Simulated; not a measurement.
# H started in the widest void in cubic perovskite SrHfO3, 41 atoms, charge −1

All numbers come from an electronic-structure code (PAW, plane waves, no spin–orbit coupling) at the single k point (¼, ¼, ¼) without its symmetry partners. The atoms were relaxed with PBEsol in a fixed cell; other functionals are single points on those atoms unless said otherwise. The valence top and gap of the host come from its small cell on a dense mesh, with the band extrema sought between the mesh points, lined up by the mean potential, PBEsol gap 3.72 eV, HSE06 gap 5.38 eV. The charge correction uses an assumed dielectric constant of 26.

Cell: a = 8.211 Å, b = 8.211 Å, c = 8.211 Å, α = 90.00°, β = 90.00°, γ = 90.00°.

Nearest atoms after relaxation, from the placed atom (for vacancies from the middle of the vacant sites): O at 2.14 Å, Hf at 2.16 Å, Hf at 2.18 Å, Sr at 2.31 Å, O at 2.37 Å, O at 2.37 Å, Sr at 2.50 Å, O at 2.83 Å.

Chemical potentials μ are those of reference phases of the elements at zero temperature by the same functional (the usual solids, diamond for C, grey Sn, and the molecules H2, N2, O2, F2, Cl2, Br2 and S8).

```tsv
functional	E(defect) − E(host) − Σ nμ + q·E_VBM (eV)	monopole (eV)	alignment (eV)	formation energy at E_F = VBM (eV)	moment (μB)	wall time, shared host
PBEsol	2.47	0.10	-0.10	2.47	0 (no spin)	90 s on 8 threads of Neoverse-V1 (relaxation)
HSE06	3.85	0.10	-0.10	3.85	0 (no spin)	2.5 min on 8 threads of Neoverse-V1
```

(1) How does the monopole term follow by hand for this cubic cell?

HSE06 one-electron levels near the gap (the ten most localised at most), from the host's valence top, not corrected for the charge's images:

| level (eV) | spin | filling | atoms sharing it | element of the atom with most weight |
| --- | --- | --- | --- | --- |
| -0.25 | both | 2.00 | 4.6 | O |
| 0.73 | both | 2.00 | 4.9 | H |

All elements are taken at their own reference at once; growth conditions shift these energies, within the limits that competing phases set.

The ideal cubic host may itself distort, and that gain is in these energies.

One k point and a cell of this size can leave errors of several tenths of an eV in such numbers.

## Answers

(1) q²·α·e²/(4πε₀)/(2εL) with the Madelung constant α = 2.837 and e²/4πε₀ = 14.40 eV·Å: 1 × 2.837 × 14.40 / (2 × 26 × 8.211) = 0.10 eV.
